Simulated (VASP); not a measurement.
# SiC: core levels, initial state, by functional and GGA

SiC, F-43m (no. 216), 2 atoms in the cell.

| Functional | GGA | LASPH | Core level of C (eV) | Core level of Si (eV) | Time (s) |
|---|---|---|---|---|---|
| LDA | CA | T | 260.56 | 89.01 | 3.5 |
| PBE | PE | T | 263.54 | 89.22 | 3.8 |
| PBEsol | PS | T | 263.75 | 89.21 | 3.7 |
| RPBE | RP | T | 263.71 | 89.42 | 4.3 |
| PBE | PE | F | 263.54 | 89.22 | 3.6 |

Limits: Levels are depths of Si 2p, C 1s below the valence top.

## Input of the first row

INCAR:
```
GGA = CA
PREC = Accurate
ENCUT = 600
EDIFF = 1E-7
LREAL = F
LASPH = T
ALGO = Normal
NELM = 120
LWAVE = F
LCHARG = F
ISMEAR = 0
SIGMA = 0.02
KPAR = 2
ICORELEVEL = 1
```

KPOINTS:
```
k-points
0
Gamma
  9 9 9
```

POSCAR:
```
SiC
1.0
    0.0000000000      2.1790000000      2.1790000000
    2.1790000000      0.0000000000      2.1790000000
    2.1790000000      2.1790000000      0.0000000000
Si C
1 1
Direct
    0.0000000000      0.0000000000      0.0000000000
    0.7500000000      0.7500000000      0.7500000000
```

Commands:
```
cat potpaw_LDA.64/Si/POTCAR potpaw_LDA.64/C/POTCAR > POTCAR
mpirun -np 2 vasp_std > vasp.out
```

Changes of the last row against the first:
```
- GGA = CA
- LASPH = True
+ GGA = PE
+ LASPH = False
- cat potpaw_LDA.64/Si/POTCAR potpaw_LDA.64/C/POTCAR > POTCAR
+ cat potpaw_PBE.64/Si/POTCAR potpaw_PBE.64/C/POTCAR > POTCAR
```

VASP 6.6.1 took 3.5 s on 2 cores (AMD EPYC 9R45 (Zen 5)), a shared host.
